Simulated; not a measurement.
input.yaml

```yaml
crystal:
  lattice:
    - [2.519701962, 0.0, 0.0]
    - [-1.259850981, 2.182125909, 0.0]
    - [0.0, 0.0, 8.1515868228]
  atoms:
    - { symbol: Mn, position: [1.0, 1.0, 1.0], spin: 0.716 }
    - { symbol: Mn, position: [1.0, 1.0, 0.5], spin: 0.716 }
    - { symbol: Mn, position: [0.3333333333, 0.6666666667, 0.25], spin: -0.64 }
    - { symbol: Mn, position: [0.6666666667, 0.3333333333, 0.75], spin: -0.64 }
hamiltonian:
  xc: blyp
  pseudopotentials:
    kind: paw
    paw:
      Mn: "pseudopotentials/Mn.paw"
basis:
  ecutwfc: 420
  fft_grid_basis: typed
kpoints:
  mp_grid: { grid: [19, 19, 5], shift: [0, 0, 0] }
magnetization:
  spin_polarized: true
scf:
  occupations: { method: fermi_dirac, width: 0.05 }
```

Terminal output

```
Engine: dft, x86_64-unknown-linux-gnu
Pseudopotentials: kind: paw
Pseudopotential: Mn, paw, valence charge 15, recommended cutoff 420 eV (normal) 
Functional definition: BLYP
  parameter beta = 0.0042
  parameter a = 0.04918
  parameter b = 0.132
  parameter c = 0.2533
  parameter d = 0.349
  exchange = b88_x(beta = beta)
  correlation = lyp_c(a = a, b = b, c = c, d = d)
Crystal: 4 atoms, lattice volume = 44.820 Å³
Basis set: ecut = 420 eV, 897 PW (Γ), exchange–correlation on 36×36×120 points (8 copies of the dense FFT grid, shifted against one another)
Bands: 38, of which v1, the nominal top of the filled ones, is band 30 counted from 1 (29 counted from 0)
Symmetry: 24 space group operations
Space group: P63/mmc (ITA 194), of the structure as read, at distance tolerance 3.6e-5 Å
Magnetic group: BNS 194.263 (UNI 1493), of the structure as read, at distance tolerance 3.6e-5 Å
k-points: 120 of 1805
Non-local potential: Mn, projectors of the file, l = 0: 3, l = 1: 2, l = 2: 3, l = 3: 1
PAW form: soft (Blöchl's): semilocal exchange-correlation on the pseudo side does not see the compensation charge
PAW frozen core: Mn, regenerated for the run's functional, and the local potential with it (the file was generated under x = pbe(κ = 0.804, μ = 0.2195149727645171), c = pbe(β = 0.06672455060314922))
PAW one-centre angular grid: Mn, 590 points (default); XC on 64 Gauss nodes
Initial density: superposition of atomic densities (chi_scale 0.1, normalization cell)
Starting moments: Σ|m| = 2.712 μB on 4 of 4 sites
Initial wavefunctions: pseudopotential atomic-orbital guess
Functional: x = b88, c = lyp
SCF iter   1: F=—  HF=-15623.595237 eV  |F-HF|=—  |Δ(HF+E_count)|=         —  Δρ=7.79e-2 (↑7.79e-2 ↓7.69e-2)  dr2=4.74e0  dr2_m=9.19e-1  M=0.123 μB ∫|m|=0.823 μB  β_m=0.30  ethr=3.10e-3  ⟨swp⟩=3.6  Hψ=27714  notcnv=0
Mixer restart at iter 1: flushing history
SCF iter   2: F=—  HF=-15621.406137 eV  |F-HF|=—  |Δ(HF+E_count)|=    2.19e0  Δρ=3.50e-2 (↑3.50e-2 ↓3.48e-2)  dr2=7.20e-1  dr2_m=2.85e-1  M=0.120 μB ∫|m|=1.067 μB  β_m=0.40  ethr=3.10e-3  ⟨swp⟩=2.5  Hψ=15713  notcnv=0  defer=222
SCF iter   3: F=—  HF=-15622.862370 eV  |F-HF|=—  |Δ(HF+E_count)|=    1.46e0  Δρ=8.90e-3 (↑7.45e-3 ↓8.90e-3)  dr2=2.33e-2  dr2_m=1.08e-2  M=0.122 μB ∫|m|=1.347 μB  β_m=0.57  ethr=1.20e-3  ⟨swp⟩=2.1  Hψ=13903  notcnv=0  defer=224
SCF iter   4: F=—  HF=-15623.920152 eV  |F-HF|=—  |Δ(HF+E_count)|=    1.06e0  Δρ=1.27e-2 (↑5.33e-3 ↓1.27e-2)  dr2=1.34e-1  dr2_m=8.28e-3  M=0.091 μB ∫|m|=1.565 μB  β_m=0.57  ethr=3.88e-5  ⟨swp⟩=3.0  Hψ=20041  notcnv=0  defer=204
SCF iter   5: F=—  HF=-15623.987646 eV  |F-HF|=—  |Δ(HF+E_count)|=   6.75e-2  Δρ=1.03e-2 (↑1.03e-2 ↓5.01e-3)  dr2=4.82e-2  dr2_m=1.36e-2  M=0.128 μB ∫|m|=1.648 μB  β_m=0.57  ethr=3.88e-5  ⟨swp⟩=2.8  Hψ=17383  notcnv=0  defer=143
SCF iter   6: F=—  HF=-15624.080446 eV  |F-HF|=—  |Δ(HF+E_count)|=         —  Δρ=6.28e-3 (↑6.28e-3 ↓5.74e-3)  dr2=4.06e-3  dr2_m=1.35e-2  M=0.127 μB ∫|m|=1.883 μB  β_m=0.57  ethr=3.88e-5  ⟨swp⟩=2.1  Hψ=14636  notcnv=0  defer=131
Mixer restart at iter 6: flushing history
SCF iter   7: F=—  HF=-15624.102226 eV  |F-HF|=—  |Δ(HF+E_count)|=   2.18e-2  Δρ=5.75e-3 (↑4.22e-3 ↓5.75e-3)  dr2=2.69e-3  dr2_m=9.63e-3  M=0.129 μB ∫|m|=1.967 μB  β_m=0.78  ethr=6.77e-6  ⟨swp⟩=2.0  Hψ=17917  notcnv=0  defer=131
SCF iter   8: F=—  HF=-15624.108490 eV  |F-HF|=—  |Δ(HF+E_count)|=         —  Δρ=1.05e-2 (↑1.05e-2 ↓4.32e-3)  dr2=2.60e-2  dr2_m=2.03e-2  M=0.151 μB ∫|m|=2.167 μB  β_m=0.78  ethr=4.48e-6  ⟨swp⟩=2.1  Hψ=18102  notcnv=0  defer=131
Mixer restart at iter 8: flushing history
SCF iter   9: F=—  HF=-15624.121418 eV  |F-HF|=—  |Δ(HF+E_count)|=   1.29e-2  Δρ=1.52e-2 (↑1.29e-2 ↓1.52e-2)  dr2=3.88e-1  dr2_m=2.53e-3  M=0.095 μB ∫|m|=2.176 μB  β_m=0.34  ethr=4.48e-6  ⟨swp⟩=3.7  Hψ=24097  notcnv=0  defer=133  recentre
SCF iter  10: F=—  HF=-15624.108748 eV  |F-HF|=—  |Δ(HF+E_count)|=   1.27e-2  Δρ=1.08e-2 (↑1.08e-2 ↓1.66e-3)  dr2=4.59e-2  dr2_m=1.54e-2  M=0.161 μB ∫|m|=2.231 μB  β_m=0.11  ethr=4.48e-6  ⟨swp⟩=3.1  Hψ=23029  notcnv=0  defer=136
SCF iter  11: F=—  HF=-15624.107712 eV  |F-HF|=—  |Δ(HF+E_count)|=   1.04e-3  Δρ=6.07e-3 (↑6.07e-3 ↓5.63e-3)  dr2=1.35e-3  dr2_m=1.36e-2  M=0.147 μB ∫|m|=2.269 μB  β_m=0.01  ethr=4.48e-6  ⟨swp⟩=2.1  Hψ=17544  notcnv=0  defer=134
SCF iter  12: F=—  HF=-15624.108171 eV  |F-HF|=—  |Δ(HF+E_count)|=   4.59e-4  Δρ=4.57e-3 (↑4.26e-3 ↓4.57e-3)  dr2=1.52e-3  dr2_m=7.47e-3  M=0.150 μB ∫|m|=2.324 μB  β_m=0.27  ethr=2.25e-6  ⟨swp⟩=2.0  Hψ=18011  notcnv=0  defer=134
SCF iter  13: F=-15624.108033 eV  HF=-15624.108566 eV  |F-HF|=5.33e-4  |Δ(HF+E_count)|=   3.96e-4  Δρ=3.94e-3 (↑3.94e-3 ↓3.93e-3)  dr2=2.74e-5  dr2_m=6.34e-3  M=0.161 μB ∫|m|=2.564 μB  β_m=0.34  ethr=2.25e-6  ⟨swp⟩=2.0  Hψ=17005  notcnv=0  defer=134
SCF iter  14: F=-15624.108590 eV  HF=-15624.108516 eV  |F-HF|=7.40e-5  |Δ(HF+E_count)|=   5.03e-5  Δρ=2.99e-3 (↑2.99e-3 ↓2.95e-3)  dr2=1.76e-5  dr2_m=3.61e-3  M=0.166 μB ∫|m|=2.694 μB  β_m=0.16  ethr=4.56e-8  ⟨swp⟩=2.7  Hψ=17860  notcnv=0  defer=134
SCF iter  15: F=-15624.108835 eV  HF=-15624.108016 eV  |F-HF|=8.19e-4  |Δ(HF+E_count)|=   5.00e-4  Δρ=2.16e-3 (↑1.71e-3 ↓2.16e-3)  dr2=1.17e-4  dr2_m=1.52e-3  M=0.169 μB ∫|m|=2.835 μB  β_m=0.42  ethr=2.94e-8  ⟨swp⟩=2.8  Hψ=19112  notcnv=0  defer=134
SCF iter  16: F=-15624.109002 eV  HF=-15624.107879 eV  |F-HF|=1.12e-3  |Δ(HF+E_count)|=   1.38e-4  Δρ=7.36e-4 (↑7.36e-4 ↓6.23e-4)  dr2=7.98e-5  dr2_m=1.64e-4  M=0.172 μB ∫|m|=3.059 μB  β_m=0.71  ethr=2.94e-8  ⟨swp⟩=3.1  Hψ=21695  notcnv=0  defer=134
SCF iter  17: F=-15624.109165 eV  HF=-15624.109122 eV  |F-HF|=4.22e-5  |Δ(HF+E_count)|=   1.24e-3  Δρ=5.34e-4 (↑3.98e-4 ↓5.34e-4)  dr2=2.26e-5  dr2_m=8.38e-5  M=0.168 μB ∫|m|=2.931 μB  β_m=0.73  ethr=2.94e-8  ⟨swp⟩=2.7  Hψ=18611  notcnv=0  defer=133
SCF iter  18: F=-15624.109186 eV  HF=-15624.109181 eV  |F-HF|=4.46e-6  |Δ(HF+E_count)|=   5.89e-5  Δρ=1.35e-4 (↑8.49e-5 ↓1.35e-4)  dr2=8.68e-6  dr2_m=2.43e-6  M=0.168 μB ∫|m|=2.958 μB  β_m=0.87  ethr=2.94e-8  ⟨swp⟩=2.0  Hψ=14169  notcnv=0  defer=132
SCF iter  19: F=-15624.109191 eV  HF=-15624.109191 eV  |F-HF|=1.86e-7  |Δ(HF+E_count)|=   9.87e-6  Δρ=7.16e-5 (↑5.66e-5 ↓7.16e-5)  dr2=5.45e-7  dr2_m=1.51e-6  M=0.168 μB ∫|m|=2.964 μB  β_m=0.75  ethr=1.45e-8  ⟨swp⟩=2.0  Hψ=12315  notcnv=0  defer=132
SCF iter  20: F=-15624.109192 eV  HF=-15624.109192 eV  |F-HF|=1.44e-9  |Δ(HF+E_count)|=   7.37e-7  Δρ=5.22e-6 (↑5.22e-6 ↓2.49e-6)  dr2=3.40e-9  dr2_m=5.54e-9  M=0.168 μB ∫|m|=2.969 μB  β_m=0.71  ethr=9.08e-10  ⟨swp⟩=2.2  Hψ=15509  notcnv=0  defer=132
SCF iter  21: F=-15624.109192 eV  HF=-15624.109192 eV  |F-HF|=2.87e-9  |Δ(HF+E_count)|=   1.42e-9  Δρ=1.37e-6 (↑9.49e-7 ↓1.37e-6)  dr2=3.15e-9  dr2_m=8.94e-11  M=0.168 μB ∫|m|=2.970 μB  ethr=5.66e-12  ⟨swp⟩=1.7  Hψ=26112  notcnv=0
SCF 1 converged in 21 iterations: F = -15624.109192 eV  dr2 = 3.15e-9
at 2 of the mixer's solves, the last at iteration 13, it left a direction of its history that read negative out of its fit and stepped the other way along it
SCF converged after 21 iterations
Magnetization: 0.1680 μB (30.0840 up, 29.9160 down)
Absolute magnetization: 2.9696 μB (∫|ρ↑−ρ↓|, with the PAW one-centre terms)
Spin contamination: 0.6747 ħ² per cell (⟨S²⟩ above its minimum at these occupations)
Per-site moments (μB) at R_I (Å): [(0.7525895565616016, 1.0328428603178117), (0.7525895565616018, 1.032842860317812), (-0.6710751271579237, 1.032842860317812), (-0.671075127157924, 1.0328428603178117)]
Free energy (F): -15624.109192 eV
Harris-Foulkes:  -15624.109192 eV  (|F-HF|=2.87e-9)
Internal energy: -15624.068112 eV  (E = F + TS)
E sigma→0 (E₀):  -15624.088652 eV
Entropy (-TS):   -0.041080 eV (-10.270 meV/atom)
Fermi energy:    19.774218 eV
--- Per-component energies (eV) ---
  E_band       = -650.388312
  E_kinetic    = 1232.709999
  E_local      = -6443.537034  (includes V_loc(G=0)·N_el)
  E_nonlocal   = 947.153308
  E_hartree    = 2683.758631
  E_xc         = -454.050487
  E_vxc        = -580.454469  (∫ρ·V_xc dr)
  E_paw        = -5226.704856  (= ΣΔE_a)
  E_vpaw       = -1173.776030  (= ΣTr[D̂ρ^β])
  E_aug_tail   = -0.000037  (compensation charges beyond the density's cutoff)
  E_ewald      = -8363.447166
  E_core_change = 0.049529  (= ΣΔE_core)
  E_smearing   = -0.041080  (= −TS)
  E_closure    = 0.000000  (closes the sum)
  Σ components = -15624.109192   (vs F -15624.109192, Δ=0.00e0)
```

Command:

```sh
dft run input.yaml --threads 2 --pin off --max-ram 5120MiB --backend cpu --events-out ev --progress --plain --runs-dir out
```

On 2 threads of Intel(R) Xeon(R) Platinum 8375C CPU @ 2.90GHz (Ice Lake) (shared host) this took about 24 s of wall time and 46 s of CPU time.
